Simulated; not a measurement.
The following input was run with an electronic-structure code.

```yaml
crystal:
  lattice:
    - [3.2070516204, 0.0, 0.0]
    - [-1.6035258102, 2.7773881745, 0.0]
    - [0.0, 0.0, 28.0]
  atoms:
    - { symbol: B, position: [0.3333333333, 0.6666666667, 0.5000068337] }
    - { symbol: P, position: [0.6666666667, 0.3333333333, 0.4999931663] }
  periodic: [true, true, false]
basis:
  ecutwfc: 420
kpoints:
  mp_grid: { grid: [12, 12, 1] }
hamiltonian:
  xc: pbe
  dispersion: d3bj
scf:
  occupations: { method: gaussian, width: 0.02 }
output:
  forces: true
  stress: true
  eigenvalues: true
  write_density: true
  write_potential: true
  elf: true
  volumetric_format: npy
relax:
  adjacent_minimum: "off"
  f_tol: 0.005
  max_steps: 80
  cell: { stress_2d_tol: 0.02 }
```

Command:
```bash
dft run input.yaml --threads 1 --pin off --max-ram 2560MiB --backend cpu --events-out ev --progress --plain --runs-dir out
```

The calculation used an electronic-structure code, DFT PBE+D3(BJ), scalar-relativistic, plane waves, PAW.

Abridged output (final results; tables in files aren't shown):

```
SCF 4 converged in 6 iterations: F = -911.940232 eV  dr2 = 1.40e-12
WARN: The output density's exchange-correlation potential varies sharply where the density is thin. Do not read a vacuum level from v_tot or v_xc, or from such a field of the output density. On a cell that repeats whose density bears no net charge and no dipole along the vacuum's axis use v_es (v_loc + v_h of the components); under efield.dipole_correction with no amplitude use v_es + v_field, which holds any external_charges[].barrier, or the levels of the report's work_function block, which leave it out; under a non-zero efield.amplitude the vacuum is tilted and has no level; on a cell that repeats and bears such a dipole with no correction it is tilted too, and efield.dipole_correction wi ...
SCF converged after 6 iterations
Free energy (F): -911.940232 eV
Harris-Foulkes:  -911.940232 eV  (|F-HF|=0.00e0)
Internal energy: -911.940232 eV  (E = F + TS)
E sigma→0 (E₀):  -911.940232 eV
Fermi energy:    -4.666493 eV
--- Per-component energies (eV) ---
  E_band       = -89.149261
  E_kinetic    = 118.731227
  E_local      = -4227.696085  (includes V_loc(G=0)·N_el)
  E_nonlocal   = 45.992332
  E_hartree    = 2041.092835
  E_xc         = -93.093369
  E_vxc        = -98.026409  (∫ρ·V_xc dr)
  E_paw        = -648.107332  (= ΣΔE_a)
  E_vpaw       = -10.335998  (= ΣTr[D̂ρ^β])
  E_aug_tail   = 0.000000  (compensation charges beyond the density's cutoff)
  E_ewald      = 1851.397262
  E_disp       = -0.257103  (pairwise vdW)
  E_smearing   =  0.000000  (= −TS)
--- Forces (eV/Å), atoms counted from 1 ---
  atom   1  B      0.00000000     0.00000000     0.00000000
  atom   2  P      0.00000000     0.00000000     0.00000000
--- 2D stress c σ (N/m, compression-positive) ---
       -0.000243       0.000000       0.000000
        0.000000      -0.000243       0.000000
        0.000000       0.000000       0.000000
  P = ½ c Tr σ = -0.0002 N/m
--- Band table (eV; the first three rows and the last of 19) ---
  k-point 0: bands = ["-18.8296", "-9.2795", "-6.7701", "-6.7701", "-1.3642 (-1.3642°)", "-0.4434", "-0.4434", "-0.2497"]
  k-point 1: bands = ["-18.7237", "-9.1643", "-7.3064", "-6.9752", "-1.2461 (-1.2461°)", "-0.6274 (-0.6274°)", "-0.1169", "-0.0129"]
  k-point 2: bands = ["-18.4087", "-8.8218", "-8.5709", "-7.4493", "-1.1492 (-1.1492°)", "-0.7537 (-0.7537°)", "0.2791", "0.8323"]
  k-point 18: bands = ["-15.3802", "-13.0384", "-11.4045", "-5.1110", "-4.2220", "1.2642", "2.1894", "3.3524"]
  ° read free of the cell's end (the report's vacuum.weakly_bound_levels)
--- Relaxed structure (3 steps of the walk, 3 accepted, 1 SCFs on fresh bases) ---
  F+E_penalty+E_count = -911.94023176 eV   max|allowed force component| = 2.405e-16 eV/Å   (the final SCF, on the basis selected at the relaxed cell)
  cell:  # Å, volume = 249.2110 Å³
    - [3.20582106, 0.0, 0.0]
    - [-1.60291053, 2.77632248, 0.0]
    - [0.0, 0.0, 28.0]
  atoms:
    - { symbol: B, position: [0.33333333, 0.66666666, 0.5] }
    - { symbol: P, position: [0.66666666, 0.33333333, 0.5] }
```

The relaxation met its thresholds.

Time: 6.7 s on 1 thread of AMD EPYC 9R45 96-Core Processor (Zen 5), with other jobs on the host, peak memory 0.48 GiB.